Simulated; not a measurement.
**Ta started on a Si site in β-Si3N4, 42 atoms, charge +1 (first site at 0.232, 0.406, 0.417 in fractions of the cell)**

All numbers come from an electronic-structure code (PAW, plane waves, no spin–orbit coupling) at the single k point (¼, ¼, ¼) without its symmetry partners. The atoms were relaxed with PBEsol in a fixed cell; other functionals are single points on those atoms unless said otherwise. The valence top and gap of the host come from its small cell on a dense mesh, with the band extrema sought between the mesh points, lined up by the mean potential, PBEsol gap 4.19 eV, HSE06 gap 5.76 eV, r²SCAN gap 4.98 eV. The charge correction uses an assumed dielectric constant of 8.

Cell: a = 7.625 Å, b = 7.625 Å, c = 8.731 Å, α = 90.00°, β = 90.00°, γ = 120.00°.

Nearest atoms after relaxation, from the placed atom (for vacancies from the middle of the vacant sites): N at 1.90 Å, N at 1.90 Å, N at 1.92 Å, N at 1.92 Å, N at 2.79 Å, Si at 2.98 Å, Si at 2.98 Å, Si at 2.99 Å.

Chemical potentials μ are those of reference phases of the elements at zero temperature by the same functional (the usual solids, diamond for C, grey Sn, and the molecules H2, N2, O2, F2, Cl2, Br2 and S8).

| functional | E(defect) − E(host) − Σ nμ + q·E_VBM (eV) | monopole (eV) | alignment (eV) | formation energy at E_F = VBM (eV) | moment (μB) | wall time, shared host |
| --- | --- | --- | --- | --- | --- | --- |
| PBEsol | -0.04 | 0.33 | 0.33 | 0.62 | 0 (no spin) | 12 s on NVIDIA H100 (relaxation) |

(1) Estimate the formation energy and moment that HSE06 gives on these atoms.

HSE06 one-electron levels near the gap (the ten most localised at most), from the host's valence top, not corrected for the charge's images:

| level (eV) | spin | filling | atoms sharing it | element of the atom with most weight |
| --- | --- | --- | --- | --- |
| 4.24 | both | 0.00 | 3.5 | Ta |
| 4.76 | both | 0.00 | 3.8 | Ta |
| 5.35 | both | 0.00 | 7.2 | Ta |
| 5.87 | both | 0.00 | 6.8 | Ta |

r²SCAN one-electron levels near the gap (the ten most localised at most), from the host's valence top, not corrected for the charge's images:

| level (eV) | spin | filling | atoms sharing it | element of the atom with most weight |
| --- | --- | --- | --- | --- |
| 3.30 | both | 0.00 | 3.3 | Ta |
| 3.82 | both | 0.00 | 3.5 | Ta |
| 4.49 | both | 0.00 | 6.8 | Ta |
| 4.99 | both | 0.00 | 6.3 | Ta |

All elements are taken at their own reference at once; growth conditions shift these energies, within the limits that competing phases set.

The runs had no spin; a d shell or close levels can favour a state with a moment.

One k point and a cell of this size can leave errors of several tenths of an eV in such numbers.

## Answers

(1) -0.30 eV at E_F = VBM (-0.99 eV before the monopole term 0.33 eV and the alignment 0.36 eV), moment 0 (no spin). r²SCAN gives 0.26 eV.
